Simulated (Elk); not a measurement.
## Core levels through a slab: Mg (0001), 6 layers

The slab, cut from the hcp crystal, was relaxed on PAW files and then solved with all electrons (bulk row: 10×10×6 mesh):

```
Mg
1.0
     3.17983    0.00000    0.00000
    -1.58991    2.75381    0.00000
     0.00000    0.00000   25.86210
Mg
6
Direct
  0.83333 0.16667 0.25090
  0.16667 0.83333 0.35173
  0.83333 0.16667 0.45058
  0.16667 0.83333 0.54942
  0.83333 0.16667 0.64827
  0.16667 0.83333 0.74910
```

Computed with Elk 11.2.3 (with local patches); functional PBEsol, scalar-relativistic. Settings: a Γ-centred 10×10×1 k mesh, Fermi–Dirac smearing of 0.05 eV, R·Kmax = 7, lmax = 8, sphere radii Mg 2.20 bohr, no spin polarisation. Methods: all-electron APW+lo with Dirac cores.

The cell is 1×1, so reconstructions are forbidden. Elk's basis wasn't converged run by run.

Kohn–Sham Mg 1s levels count as depth below the Fermi level.

```csv
atom,height (Å),level (eV),sphere charge (e)
Mg1,0.00,1252.82,10.448
Mg2,2.61,?,10.476
Mg3,5.16,1252.59,10.479
bulk,–,1252.64,10.477
```

(1) Fill in "level (eV)" for the row "Mg2".

(2) What work function follows from the Coulomb potential in the vacuum?

(3) With a whole 1s hole on the outer or on the middle atom of every cell, what is the shift of the outer atom?

Answers

(1) 1252.60.

(2) 3.76 eV.

(3) +0.29 eV (total-energy difference; 1311.21 against 1310.91 eV), where the ground-state levels alone give +0.23 eV. The difference, +0.06 eV, is the final state's part, for a whole layer of holes, and lies within the error of the set-up. The hole is shared by both spins, which puts the absolute values above those of a spin-polarised hole, and the one-sided hole has no dipole correction.

Run times: 4 timed runs behind this (inputs of 2 to 6 atoms) took 5 s to 5.8 min of wall time each, on 2 threads of Arm Neoverse V2. Launch command: `OMP_NUM_THREADS=2 elk`. The hosts were shared with other jobs, which can slow a run.
